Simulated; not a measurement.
# Piezoelectric tensor of ZnSO₄

Method: DFT PBE, scalar-relativistic, plane waves, PAW. Settings: 420 eV plane-wave cutoff, Γ-centred 6×6×6 mesh, fixed occupations. No spin polarisation.

The cell, relaxed at this level:
```xyz
6
Lattice="4.0238 0.0000 0.0000 0.0000 4.0238 0.0000 0.0000 0.0000 4.0238" Properties=species:S:1:pos:R:3 pbc="T T T"
Zn    2.0119    2.0119    2.0119
S     0.0000    0.0000    0.0000
O     0.8577    0.8577    0.8577
O     0.8577    3.1661    3.1661
O     3.1661    3.1661    0.8577
O     3.1661    0.8577    3.1661
```

The structure comes from a generated guess, relaxed at this level; another structure or a mixture of phases may lie lower.

Question: Give the relaxed-ion proper piezoelectric stress tensor e_iJ (C/m², Voigt columns xx yy zz yz xz xy).

Answer:
```
x    0.00  0.00  0.00 -1.43  0.00  0.00
y    0.00  0.00  0.00  0.00 -1.43  0.00
z    0.00  0.00  0.00  0.00  0.00 -1.43
```
Signs follow the orientation of the cell as given.

Question: With the elastic constants (GPa, Voigt order)
C11 = 174.8, C12 = 94.8, C13 = 94.8, C22 = 174.8, C23 = 94.8, C33 = 174.8, C44 = 19.2, C55 = 19.2, C66 = 19.2 GPa; the others vanish.
find the strain coefficients d = e·C⁻¹ (pC/N).

Answer:
```
x     0.0   0.0   0.0 -74.5   0.0   0.0
y     0.0   0.0   0.0   0.0 -74.5   0.0
z     0.0   0.0   0.0   0.0   0.0 -74.5
```

The PBE elastic-constant run behind this (6 atoms in its input) needed 4.7 min of wall time on one thread of Arm Neoverse V2, with a peak memory of 0.42 GiB. Launch command: `dft run input.yaml --threads 1 --pin off --max-ram 2560MiB --backend cpu --events-out ev --progress --plain --runs-dir out`. The host was shared with other jobs. The program was a development build.
